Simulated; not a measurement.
**LuN: start and end of a relaxation**

A trial structure of LuN was built thus: random cell by space group and Wyckoff sites (P4/nmm, No. 129). The dimensions are guesses.

start.cif

```cif
data_structure
_symmetry_space_group_name_H-M 'P4/nmm:1'
_symmetry_Int_Tables_number 129
_cell_length_a 3.5531
_cell_length_b 3.5531
_cell_length_c 4.7491
_cell_angle_alpha 90.000
_cell_angle_beta 90.000
_cell_angle_gamma 90.000
_cell_volume 59.96
loop_
_atom_site_label
_atom_site_type_symbol
_atom_site_symmetry_multiplicity
_atom_site_Wyckoff_symbol
_atom_site_fract_x
_atom_site_fract_y
_atom_site_fract_z
_atom_site_occupancy
Lu1 Lu 2 b 0.00000 0.00000 0.50000 1
N1 N 2 c 0.00000 0.50000 0.74807 1
```

Theory: DFT PBE, scalar-relativistic, plane waves, PAW. Cutoff 420 eV, Gaussian smearing, Γ-centred meshes. Cell and atoms relax first on a coarse mesh and then on a converged one. In between, the cell is made exact in the group found at 0.06 Å. The steps can't lower the symmetry of their start. No spin polarisation.

end.cif

```cif
data_structure
_symmetry_space_group_name_H-M 'P4/nmm:1'
_symmetry_Int_Tables_number 129
_cell_length_a 4.3711
_cell_length_b 4.3711
_cell_length_c 3.6963
_cell_angle_alpha 90.000
_cell_angle_beta 90.000
_cell_angle_gamma 90.000
_cell_volume 70.63
loop_
_atom_site_label
_atom_site_type_symbol
_atom_site_symmetry_multiplicity
_atom_site_Wyckoff_symbol
_atom_site_fract_x
_atom_site_fract_y
_atom_site_fract_z
_atom_site_occupancy
Lu1 Lu 2 b 0.00000 0.00000 0.50000 1
N1 N 2 c 0.00000 0.50000 0.66928 1
```

The symmetry stays P4/nmm (No. 129). The volume per atom grows by 17.8 %, from 15.0 to 17.7 Å³. The shortest distance goes from 2.13 Å (Lu–N) to 2.27 Å (Lu–N). The ratio c/a of the conventional cell changes by a factor of 0.63. The energy falls by about 1.7 eV/atom (the start's value is from the coarse mesh).

```
Volume per atom                          : 17.66 Å³
Density                                  : 8.89 g/cm³
Formation energy                         : −0.948 eV/atom
Gap on the 6×6×8 mesh of the 4-atom cell : 1.07 eV
```

The zero of energy is the elements' standard structures at the same level (N₂ as a molecule); no fitted shifts are applied. Whether it is stable depends on the other phases of the system, which aren't compared here.

The last run used Gaussian smearing of 0.02 eV. Kohn–Sham gaps at this level usually fall short of measured ones. Symmetry constrained the relaxation, so the result can be a saddle point. In all, the 4 runs took 49 s on 1 thread of AMD EPYC 9R45 96-Core Processor (Zen 5), on a shared host.
